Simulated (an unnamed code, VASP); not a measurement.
# One calculation of CuO, two programs

The input INCAR:

```
SYSTEM = CuO
  PREC = Accurate
  ENCUT = 520
  EDIFF = 1E-6
  ISMEAR = -1
  SIGMA = 0.05
  LREAL = .False.
  LASPH = .True.
  NELM = 150
  ALGO = Normal
  ISIF = 2
  LWAVE = .False.
  LCHARG = .True.
  LMAXMIX = 4
  LDAU = .True.
  LDAUTYPE = 2
  LDAUL = 2 -1
  LDAUU = 4.5 0
  LDAUJ = 0 0
  LDAUPRINT = 1
  GGA = PS
  LELF = .True.
  LVHAR = .True.
  NBANDS = 16
```

KPOINTS

```
Automatic mesh
0
Gamma
  10 10 10
  0 0 0
```

File POSCAR:

```
CuO
1.0
    0.0000000000      2.3272527300      2.3272527300
    2.3272527300      0.0000000000      2.3272527300
    2.3272527300      2.3272527300      0.0000000000
Cu O
1 1
Direct
    0.0000000000      0.0000000000      0.0000000000
    0.2500000000      0.2500000000      0.2500000000
```

File input.yaml:

```yaml
crystal:
  lattice:
    - [0.0, 2.32725273, 2.32725273]
    - [2.32725273, 0.0, 2.32725273]
    - [2.32725273, 2.32725273, 0.0]
  atoms:
    - { symbol: Cu, position: [0.0, 0.0, 0.0] }
    - { symbol: O, position: [0.25, 0.25, 0.25] }
hamiltonian:
  xc: pbesol
  pseudopotentials: { kind: paw }
  hubbard: { sites: [{ species: Cu, l: d, u_eff: 4.5 }] }
kpoints:
  mp_grid: { grid: [10, 10, 10] }
  band_path:
    path:
      - [[0.0, 0.0, 0.0], [0.5, 0.0, 0.5], [0.5, 0.25, 0.75], [0.375, 0.375, 0.75], [0.0, 0.0, 0.0], [0.5, 0.5, 0.5], [0.625, 0.25, 0.625], [0.5, 0.25, 0.75], [0.5, 0.5, 0.5], [0.375, 0.375, 0.75]]
      - [[0.625, 0.25, 0.625], [0.5, 0.0, 0.5]]
    npoints: 14
scf:
  occupations: { method: fermi_dirac, width: 0.05 }
  n_extra_bands: 6
output:
  forces: true
  stress: true
  eigenvalues: true
  fatbands: false
```

Measurements of this composition are mostly on another form, of space group No. 15.

Alike in both runs: functional PBEsol; k mesh 10 × 10 × 10; occupations fermi-dirac, width 0.05 eV; no spin polarisation; Hubbard terms Cu d U = 4.5 eV.

```csv
,VASP,unnamed code
version,VASP 6.6.1,unnamed code
potentials or method,"VASP PAW PBE potentials, release 64 (Cu, O)",unnamed-code PAW
plane-wave cutoff (eV),520,420
valence electrons in the cell,17,25
task,single point,band structure
```

|  | VASP | unnamed code | unnamed code less VASP |
| --- | --- | --- | --- |
| gap on the k mesh at the Fermi level (eV) | none | none | - |
| pressure (GPa) | -16.4 | -13.2 | +3.27 |

The programs project onto different local orbitals, so the same U acts differently. A gap of «none» marks a metal or a gap that the smearing closes. The two sets of potentials don't hold the same shells in valence.

Caveats: an odd number of electrons without spin polarisation forces a metal; a magnetic or distorted state may lie lower; the run has no spin polarisation; U without spin polarisation on a metal has little footing; the PAW data sets were made with another functional, which shifts forces and pressure a little (VASP); the pressure holds a Pulay correction of +0.7 GPa for the finite cutoff (unnamed code); the PAW data sets come from PBE, with cores solved anew for the run's functional, which leaves a small shift of forces and pressure (unnamed code).

Cost of the runs:

|  | VASP | unnamed code |
| --- | --- | --- |
| wall time | not given | 3.7 s |
| run on | 1 core | 2 threads |
| processor | AMD EPYC 9R45 (Zen 5) | Arm Neoverse V1 |
| launch command | `mpirun -np 1 vasp_std > vasp.out` | `dft run input.yaml --threads 2 --pin off --max-ram 5632MiB --backend cpu --events-out ev --progress --plain --runs-dir out` |

Each run was timed once on a shared host, so it is rough. A time includes anything else that the run computed. The unnamed code was a development build.
